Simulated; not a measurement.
The cell is an ordered 8-atom cell of AlB3As4 on the zincblende lattice (I-42m); cell and atoms were relaxed with r2SCAN. The symmetry is I-42m (No. 121, tetragonal); a = 5.035 Å, c = 10.006 Å in the conventional setting, 15.86 Å³ an atom. B has 4 As at 2.14 Å; As has 3 B at 2.09–2.14 Å and 1 Al at 2.36 Å; B has 4 As at 2.09 Å; Al has 4 As at 2.36 Å.

The questions ask for values computed with an electronic-structure code on this geometry. No magnetic order. The prototype was imposed, so other structures may be more stable.

Given (8×8×8 mesh): r2SCAN gives an indirect gap of 1.10 eV, from Γ to Γ–M (0.25 of the way from Γ); the least direct gap is 1.16 eV at Γ.

Problem. What does PBE give for the gap (8×8×8 mesh)?

Solution. The PBE gap is indirect, 0.87 eV (Γ to Γ–M (0.20 of the way from Γ)), below the direct gap of 0.90 eV at Γ. The gap differs by -0.23 eV from r2SCAN's.

Problem. What does PBE+SOC give for the gap (8×8×8 mesh)?

Solution. PBE+SOC gives an indirect gap of 0.78 eV, from Γ to Γ–M (0.22 of the way from Γ); the least direct gap is 0.82 eV at Γ. Spin-orbit coupling itself accounts for -0.08 eV. The gap differs by -0.32 eV from r2SCAN's.

Problem. Estimate the gap with HSE06 on 4×4×4.

Solution. HSE06 gives an indirect gap of 1.50 eV, from Γ to Γ–M (0.22 of the way from Γ); the least direct gap is 1.55 eV at Γ. The gap differs by +0.40 eV from r2SCAN's.

Problem. What does PBE0 give for the gap (4×4×4 mesh)?

Solution. With PBE0 the valence top lies at Γ and the conduction bottom at Γ–M (0.22 of the way from Γ), 2.16 eV higher; the smallest vertical gap, at Γ, is 2.21 eV. The gap differs by +1.06 eV from r2SCAN's.

Only the levels marked +SOC include spin-orbit coupling.

Where an edge lies off the special points, it is a point of the mesh or the k point where a search put PBE's edge or least direct gap, reused for the other functionals, whose own edges may lie a little apart.

The meshes of the hybrids are coarse, so their gaps aren't converged to the digits shown.

Run times: 7 timed runs behind this (inputs of 8 atoms) took 14 s to 2 min of wall time each (median 34 s), on 4 threads of Arm Neoverse V2. Of these: PBE band structure, 14 s; r2SCAN single point, 17 s; r2SCAN relaxation, 28 s; PBE relaxation, 34 s; HSE06 single point, 1.9 min; PBE0 single point, 2 min. Launch command: `dft run input.yaml --threads 4 --pin off --max-ram 6451MiB --backend cpu --events-out ev --progress --plain --runs-dir out`. This isn't a like-for-like benchmark. The hosts were shared, and the program was a development build.
